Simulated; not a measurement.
Rb₂S built on the antifluorite prototype, relaxed with r2SCAN. Space group Fm-3m (No. 225), cubic; conventional cell a = 7.769 Å, 39.08 Å³ an atom. S is surrounded by 8 Rb at 3.36 Å; Rb is surrounded by 4 S at 3.36 Å.

```
S Rb
1.0
     0.00000    3.88448    3.88448
     3.88448    0.00000    3.88448
     3.88448    3.88448    0.00000
S Rb
1 2
Direct
  0.00000 0.00000 0.00000
  0.25000 0.25000 0.25000
  0.75000 0.75000 0.75000
```

The questions ask for values computed with an electronic-structure code on this geometry. Non-magnetic throughout; all numbers are computed.

Given (6×6×6 mesh): With r2SCAN the valence top lies at X and the conduction bottom at Γ, 2.36 eV higher; the smallest vertical gap, at Γ, is 2.73 eV.

(1) How does the gap change from r2SCAN to PBE+SOC (6×6×6)?

(2) Estimate the gap with HSE06 on 4×4×4.

(3) What does G0W0@PBE with 868 empty bands, a screening cutoff of 220 eV and a 4×4×4 mesh give?

(4) Roughly how does the cost of the PBE0 run (4×4×4) compare with r2SCAN's (6×6×6)?

(5) How strongly does the crystal screen a field with clamped ions (PBE)?

(6) Relaxed again with PBEsol, is the cell stable at the zone centre, and where do its optical modes lie?

(7) How do the levels compare, in gap and in cost?

## Answers

(1) PBE+SOC gives an indirect gap of 2.01 eV, from X to Γ; the least direct gap is 2.36 eV at Γ. Spin-orbit coupling itself accounts for 0.00 eV. The gap differs by -0.35 eV from r2SCAN's.

(2) With HSE06 the valence top lies at X and the conduction bottom at Γ, 2.92 eV higher; the smallest vertical gap, at Γ, is 3.30 eV. The gap differs by +0.56 eV from r2SCAN's.

(3) 3.49 eV (the shift on the mesh added to PBE's least gap). G0W0 moves the gap on the mesh from 2.02 eV (PBE) to 3.49 eV (X to Γ). Renormalisation factors Z lie between 0.73 and 0.82. The G0W0 figures hold for the stated bands, cutoff and mesh and aren't extrapolated.

(4) About 13 times as much (110 core-seconds against 9 core-seconds, on 2 threads of Intel(R) Xeon(R) Platinum 8375C CPU @ 2.90GHz (Ice Lake) (shared host)).

(5) The electronic dielectric tensor ε∞ is 3.19 in all directions. Born charges, averaged over directions: S -2.01, Rb +1.00 e.

(6) All optical modes at Γ are real, from 82 to 145 cm⁻¹ without the longitudinal term; this says nothing of other wave vectors. With the long-range field the highest mode reaches 202 cm⁻¹.

(7) Taking G0W0@PBE (868 empty bands, 220 eV, 4×4×4), 3.49 eV, as the yardstick (a computed one, not at the basis limit), PBE0 comes nearest, +0.13 eV off, at about 13 times r2SCAN's cost; G0W0 itself took about 180 times r2SCAN's cost. The others: DDH-PBE0 +0.55, HSE06 -0.57, r2SCANh -0.58, r2SCAN -1.13, PBE -1.47, LDA -1.77, Hartree-Fock +4.96 eV. The yardstick's own error is a tenth of an eV or more. r2SCAN covers 38 % of the step from PBE to HSE06, while HSE06 needs about 13 times r2SCAN's cost (on a coarser mesh). Spin-orbit coupling moves the least or the direct gap by up to 0.02 eV, so it can be left out where a tenth of an eV counts. Among these functionals the gap stays indirect.

Only the levels marked +SOC include spin-orbit coupling.

The meshes of the hybrids are coarse, so their gaps aren't converged to the digits shown.
